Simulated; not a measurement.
A plane-wave DFT run (scalar-relativistic PAW potentials unless the input names others): input and command.

```yaml
crystal:
  lattice:
    - [0.0, 5.5627194249, 5.5627194249]
    - [5.5627194249, 0.0, 5.5627194249]
    - [5.5627194249, 5.5627194249, 0.0]
  atoms:
    - { symbol: Fe, position: [0.0, 0.0, 0.0] }
    - { symbol: Fe, position: [0.25, 0.25, 0.25] }
    - { symbol: Bi, position: [0.125, 0.125, 0.125] }
    - { symbol: Bi, position: [0.625, 0.125, 0.125] }
    - { symbol: Bi, position: [0.125, 0.125, 0.625] }
    - { symbol: Bi, position: [0.125, 0.625, 0.125] }
basis:
  ecutwfc: 420
  ecutrho_ratio: 9
kpoints:
  mp_grid: { grid: [6, 6, 6] }
hamiltonian:
  xc: pbe
scf:
  occupations: { method: gaussian, width: 0.02 }
output:
  forces: true
  eigenvalues: true
  stress: true
```

```bash
dft run input.yaml --threads 1 --pin off --max-ram 2560MiB --backend cpu --events-out ev --progress --plain --runs-dir out
```

Abridged log:
```
Pseudopotentials: kind: paw
Pseudopotential: Fe, paw, valence charge 16, recommended cutoff 420 eV (normal)
Pseudopotential: Bi, paw, valence charge 15, recommended cutoff 420 eV (normal)
Functional definition: PBE
Crystal: 6 atoms, lattice volume = 344.264 Å³
Basis set: ecut = 420 eV, 6735 PW (Γ), exchange–correlation on 160×160×160 points (8 copies of the dense FFT grid, shifted against one another)
Bands: 56, of which v1, the nominal top of the filled ones, is band 46 counted from 1 (45 counted from 0)
Symmetry: 48 space group operations
Space group: Fd-3m (ITA 227), of the structure as read, at distance tolerance 7.0e-5 Å
k-points: 16 of 216
Initial density: superposition of atomic densities (neutral atoms: chi_scale 0, normalization atom), corrected by the library's trained network
Initial wavefunctions: pseudopotential atomic-orbital guess
Functional: x = pbe(κ = 0.804, μ = 0.21951497), c = pbe(β = 0.06672455)
SCF iter   1: F=—  HF=-58542.499927 eV  |F-HF|=—  |Δ(HF+E_count)|=         —  Δρ=4.11e-3  dr2=3.20e-2  ethr=1.77e-3  ⟨swp⟩=8.1  Hψ=3536  notcnv=0
SCF iter   2: F=—  HF=-58542.507987 eV  |F-HF|=—  |Δ(HF+E_count)|=   8.06e-3  Δρ=6.19e-3  dr2=1.64e-1  ethr=3.47e-5  ⟨swp⟩=2.7  Hψ=1473  notcnv=0  defer=31
SCF iter   3: F=—  HF=-58542.535780 eV  |F-HF|=—  |Δ(HF+E_count)|=   2.78e-2  Δρ=1.35e-2  dr2=6.76e-1  ethr=3.47e-5  ⟨swp⟩=3.0  Hψ=1914  notcnv=0  defer=31  recentre
SCF iter   4: F=—  HF=-58542.499524 eV  |F-HF|=—  |Δ(HF+E_count)|=   3.63e-2  Δρ=1.41e-3  dr2=5.18e-3  ethr=3.47e-5  ⟨swp⟩=3.0  Hψ=1798  notcnv=0  defer=31
SCF iter   5: F=—  HF=-58542.500171 eV  |F-HF|=—  |Δ(HF+E_count)|=   6.47e-4  Δρ=1.38e-4  dr2=8.37e-5  ethr=5.63e-6  ⟨swp⟩=2.0  Hψ=1346  notcnv=0  defer=34
automatic band count: iteration 5 solves 55 bands in place of 56: the levels show a gap, and the empty bands left out lie too high to hold charge; the band table lists the bands solved (type scf.n_extra_bands for more)
SCF iter   6: F=—  HF=-58542.500198 eV  |F-HF|=—  |Δ(HF+E_count)|=   2.66e-5  Δρ=1.13e-4  dr2=8.24e-5  ethr=9.09e-8  ⟨swp⟩=2.0  Hψ=1134  notcnv=0  defer=18
automatic band count: iteration 6 solves 54 bands in place of 55: the levels show a gap, and the empty bands left out lie too high to hold charge; the band table lists the bands solved (type scf.n_extra_bands for more)
SCF iter   7: F=—  HF=-58542.500203 eV  |F-HF|=—  |Δ(HF+E_count)|=   5.37e-6  Δρ=7.92e-5  dr2=1.99e-5  ethr=8.96e-8  ⟨swp⟩=2.0  Hψ=1085  notcnv=0  defer=18
SCF iter   8: F=—  HF=-58542.500203 eV  |F-HF|=—  |Δ(HF+E_count)|=   5.31e-7  Δρ=1.69e-5  dr2=1.00e-6  ethr=2.16e-8  ⟨swp⟩=2.0  Hψ=1022  notcnv=0  defer=18
SCF iter   9: F=—  HF=-58542.500203 eV  |F-HF|=—  |Δ(HF+E_count)|=   1.40e-8  Δρ=7.76e-6  dr2=2.29e-7  ethr=1.09e-9  ⟨swp⟩=1.9  Hψ=905  notcnv=0  defer=18
SCF iter  10: F=-58542.500203 eV  HF=-58542.500203 eV  |F-HF|=1.29e-9  |Δ(HF+E_count)|=   1.58e-8  Δρ=7.97e-7  dr2=1.89e-9  ethr=1.09e-10  ⟨swp⟩=6.0  Hψ=2923  notcnv=0
SCF 1 converged in 10 iterations: F = -58542.500203 eV  dr2 = 1.89e-9
SCF converged after 10 iterations
Free energy (F): -58542.500203 eV
Harris-Foulkes:  -58542.500203 eV  (|F-HF|=1.29e-9)
Internal energy: -58542.500203 eV  (E = F + TS)
E sigma→0 (E₀):  -58542.500203 eV
Fermi energy:    3.224786 eV
--- Forces (eV/Å), atoms counted from 1 ---
  atom   1  Fe     0.00000000     0.00000000     0.00000000
  atom   2  Fe     0.00000000     0.00000000     0.00000000
  atom   3  Bi     0.00000000     0.00000000     0.00000000
  atom   4  Bi     0.00000000     0.00000000     0.00000000
  atom   5  Bi     0.00000000     0.00000000     0.00000000
  atom   6  Bi     0.00000000     0.00000000     0.00000000
--- Stress (GPa, compression-positive) ---
       -0.016161       0.000000       0.000000
        0.000000      -0.016161       0.000000
        0.000000       0.000000      -0.016161
  P = ⅓ Tr σ = -0.0162 GPa (-0.162 kbar)
```

Apart from outputs, empty bands and the relaxation, which only the reference makes, the input differs from a reference run on usual settings in basis.ecutrho_ratio: not typed → 9. The reference, at the same geometry, ended its own course with pressure -0.02 GPa, largest force 0.000 eV/Å, gap on the mesh 0.57 eV. This run converged in 10 SCF iterations with an energy at zero smearing 0.02 meV/atom above the reference's, pressure -0.02 GPa, largest force 0.000 eV/Å, gap on the mesh 0.57 eV.

The run took 22 s on 1 thread of Intel(R) Xeon(R) Platinum 8259CL CPU @ 2.50GHz (Skylake/Cascade Lake), with other jobs on the host, peak memory 1.1 GiB.